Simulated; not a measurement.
Input and command of a calculation (plane waves; scalar-relativistic PAW potentials unless the input names others):

```yaml
crystal:
  lattice:
    - [3.1780796273, 0.0, 0.0]
    - [-1.5890398136, 2.7522976925, 0.0]
    - [0.0, 0.0, 32.0]
  atoms:
    - { symbol: W, position: [0.0, 0.0, 0.5] }
    - { symbol: Se, position: [0.3333333333, 0.6666666667, 0.5552883957] }
    - { symbol: Se, position: [0.6666666667, 0.3333333333, 0.4447116043] }
  periodic: [true, true, false]
  symmetry: { detect: false }
basis:
  ecutwfc: "350 eV"
kpoints:
  mp_grid: { grid: [12, 12, 1] }
hamiltonian:
  xc: pbe
  dispersion: d3bj
scf:
  occupations: { method: gaussian, width: 0.1 }
output:
  forces: true
  eigenvalues: true
  stress: true
accuracy: medium
```

```bash
dft run input.yaml --threads 1 --pin off --max-ram 2560MiB --backend cpu --events-out ev --progress --plain --runs-dir out
```

Abridged log:
```
Warning: basis.ecutwfc = 350 eV is below the records' recommended 420 eV, and the density's cutoff is lower with it unless basis.ecutrho_ratio is high enough to keep the records' density cutoff: compare with a run at a higher cutoff
Pseudopotentials: kind: paw
Pseudopotential: W, paw, valence charge 14, recommended cutoff 420 eV (normal)
Pseudopotential: Se, paw, valence charge 16, recommended cutoff 420 eV (normal)
Functional definition: PBE
Crystal: 3 atoms, lattice volume = 279.905 Å³
Basis set: ecut = 350 eV, 4141 PW (Γ), exchange–correlation on 40×40×400 points (8 copies of the dense FFT grid, shifted against one another)
Bands: 28, of which v1, the nominal top of the filled ones, is band 23 counted from 1 (22 counted from 0)
Symmetry: 1 space group operations
k-points: 74 of 144 (time reversal used)
Initial density: superposition of atomic densities (neutral atoms: chi_scale 0, normalization atom), corrected by the library's trained network
Initial wavefunctions: pseudopotential atomic-orbital guess
Functional: x = pbe(κ = 0.804, μ = 0.21951497), c = pbe(β = 0.06672455)
SCF iter   1: F=—  HF=-21324.862649 eV  |F-HF|=—  |Δ(HF+E_count)|=         —  Δρ=2.05e-3  dr2=2.89e-2  ethr=1.77e-3  ⟨swp⟩=12.2  Hψ=13010  notcnv=0
SCF iter   2: F=—  HF=-21324.870560 eV  |F-HF|=—  |Δ(HF+E_count)|=   7.91e-3  Δρ=2.42e-3  dr2=6.67e-2  ethr=6.27e-5  ⟨swp⟩=3.4  Hψ=5575  notcnv=0  defer=43
SCF iter   3: F=—  HF=-21324.862884 eV  |F-HF|=—  |Δ(HF+E_count)|=   7.68e-3  Δρ=4.46e-4  dr2=2.29e-3  ethr=6.27e-5  ⟨swp⟩=2.9  Hψ=3496  notcnv=0  defer=43
SCF iter   4: F=—  HF=-21324.862561 eV  |F-HF|=—  |Δ(HF+E_count)|=   3.23e-4  Δρ=6.41e-5  dr2=2.43e-5  ethr=4.98e-6  ⟨swp⟩=3.6  Hψ=3364  notcnv=0  defer=43
SCF iter   5: F=—  HF=-21324.862575 eV  |F-HF|=—  |Δ(HF+E_count)|=   1.44e-5  Δρ=1.86e-5  dr2=2.47e-6  ethr=5.27e-8  ⟨swp⟩=4.6  Hψ=5302  notcnv=0  defer=38
SCF iter   6: F=—  HF=-21324.862575 eV  |F-HF|=—  |Δ(HF+E_count)|=   4.18e-8  Δρ=6.23e-6  dr2=3.73e-7  ethr=5.38e-9  ⟨swp⟩=3.2  Hψ=3585  notcnv=0  defer=38
SCF iter   7: F=-21324.862575 eV  HF=-21324.862575 eV  |F-HF|=4.17e-9  |Δ(HF+E_count)|=   8.47e-8  Δρ=1.78e-6  dr2=3.65e-8  ethr=2.17e-10  ⟨swp⟩=16.2  Hψ=13040  notcnv=0
SCF 1 converged in 7 iterations: F = -21324.862575 eV  dr2 = 3.65e-8
SCF converged after 7 iterations
Free energy (F): -21324.862575 eV
Harris-Foulkes:  -21324.862575 eV  (|F-HF|=4.17e-9)
Internal energy: -21324.859357 eV  (E = F + TS)
E sigma→0 (E₀):  -21324.860966 eV
Entropy (-TS):   -0.003218 eV (-1.073 meV/atom)
Fermi energy:    -4.331918 eV
  E_disp       = -1.064486  (pairwise vdW)
--- Forces (eV/Å), atoms counted from 1 ---
  atom   1  W     -0.00000002     0.00000007     0.00000111
  atom   2  Se    -0.00000013    -0.00000017     0.01226923
  atom   3  Se     0.00000008     0.00000024    -0.01226888
--- 2D stress c σ (N/m, compression-positive) ---
        2.657555      -0.000001       0.000000
       -0.000001       2.657555       0.000000
        0.000000       0.000000       0.000000
  P = ½ c Tr σ = 2.6576 N/m
  ° read free of the cell's end (the report's vacuum.weakly_bound_levels)
```

Apart from outputs, empty bands and the relaxation, which only the reference makes, the input differs from a reference run on usual settings in basis.ecutwfc: 420 → "350 eV"; accuracy: not typed → "medium"; crystal.symmetry: not typed → {"detect": false}. The reference, at the same geometry, ended its own course with largest force 0.009 eV/Å, no gap on the mesh. This run converged in 7 SCF iterations with an energy at zero smearing 1.78 meV/atom above the reference's, largest force 0.012 eV/Å, no gap on the mesh. Its cutoff is looser than usual, and the result moved.

It took 37 s on 1 thread of Arm Neoverse V1, on a shared host, peak memory 0.6 GiB.